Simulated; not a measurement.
A run on an ordered 8-atom cell of Al₄SbN₃ on the zincblende lattice (P-4m2) left the output below. The cell was relaxed beforehand with r2SCAN.

Structure:
```xyz
8
Lattice="3.0921 0.0000 0.0000 0.0000 3.0921 0.0000 0.0000 0.0000 11.9782" Properties=species:S:1:pos:R:3 pbc="T T T"
N     0.0000    0.0000    2.1768
Al    0.0000    1.5461    1.0942
N     1.5461    1.5461    0.0000
Al    1.5461    0.0000   10.8841
N     0.0000    0.0000    9.8015
Al    0.0000    1.5461    8.7077
Sb    1.5461    1.5461    5.9891
Al    1.5461    0.0000    3.2706
```

Abridged output:
```
scf.n_extra_bands = 6 over 21 filled bands (N_el = 42.0): the run solves 27 bands
Functional definition: PBE
Crystal: 8 atoms, lattice volume = 114.526 Å³
Basis set: ecut = 420 eV, 2289 PW (Γ)
Bands: 27, of which v1, the nominal top of the filled ones, is band 21 counted from 1 (20 counted from 0)
Symmetry: 8 space group operations
Space group: P-4m2 (ITA 115)
k-points: 30 of 128
preconditioner: auto → Kerker (q_TF=auto, 2.308 Å⁻¹)  [metal: Δε(μ)=0.022 eV  σ=0.020 eV  ℏωp=19.6 eV]
NSCF: frozen V_eff on 93 k-points
Free energy (F): -9792.639467 eV
Internal energy: -9792.633895 eV  (E = F + TS)
E sigma→0 (E₀):  -9792.636681 eV
Entropy (-TS):   -0.005572 eV (-0.697 meV/atom)
Fermi energy:    8.995306 eV
--- Forces (eV/Å), atoms counted from 1 ---
  atom   1  N       0.00000      0.00000    -0.01603
  atom   2  Al      0.00000      0.00000    -0.02658
  atom   3  N       0.00000      0.00000      0.00000
  atom   4  Al      0.00000      0.00000      0.02658
  atom   5  N       0.00000      0.00000      0.01603
  atom   6  Al      0.00000      0.00000    -0.24669
  atom   7  Sb      0.00000      0.00000      0.00000
  atom   8  Al      0.00000      0.00000      0.24669
--- Stress (GPa, compression-positive) ---
        2.828216       0.000000       0.000000
        0.000000       2.828216       0.000000
        0.000000       0.000000       3.161198
  P = ⅓ Tr σ = 2.9392 GPa (29.392 kbar)
--- Band table (eV; the first three rows and the last of 30) ---
  k-point 0: bands = […, 5.2443, 5.6047, 5.9947, 5.9947, 7.2252, 9.9547, 10.0915, 11.8259, 12.5461, 12.5461, …]
  k-point 1: bands = […, 5.2440, 5.2440, 5.9952, 5.9952, 8.0018, 9.1588, 10.7499, 11.2675, 12.5447, 12.5447, …]
  k-point 2: bands = […, 5.1070, 5.3107, 5.8022, 6.0175, 7.7455, 10.1998, 10.2728, 10.7329, 12.2078, 12.7738, …]
  k-point 29: bands = […, 3.9041, 4.0649, 4.3087, 5.5482, 5.5482, 7.1281, 8.8305, 9.9700, 10.5818, 10.7679, …]
```

Problem. What input produced it? Give the YAML, leaving the band path aside.

Solution.
```yaml
crystal:
  # lattice and atoms as above
kpoints:
  mp_grid: { grid: [8, 8, 2] }
hamiltonian:
  xc: pbe
scf:
  occupations: { method: fermi_dirac, width: 0.02 }
  n_extra_bands: 6
output:
  forces: true
  stress: true
  eigenvalues: true
```
A single point prints forces and stress when the output block asks for them. Keys that aren't typed take their defaults; thresholds and the kind of smearing can't be read off these lines.

PBE gives no gap: the lowest nominally empty band dips 2.20 eV below the top of the last filled one (its bottom at M, the top at M–Γ (0.80 of the way from M)), so the cell is a metal or semimetal at this level.

Run as `dft run input.yaml --threads 4 --pin off --max-ram 6451MiB --backend cpu --events-out ev --progress --plain --runs-dir out`. It took 2.8 s on 4 threads of Intel(R) Xeon(R) 6975P-C (Granite Rapids), with other jobs on the host, load about 0.5 per core; peak host memory 0.53 GiB.

The calculation is spin-unpolarised, and the structure need not be a phase that has been made.

Spin-orbit coupling is left out, which matters wherever the heavy atoms make up the band edges.

Where bands overlap, v1 and c1 are numbered by the electron count and aren't everywhere filled or empty.
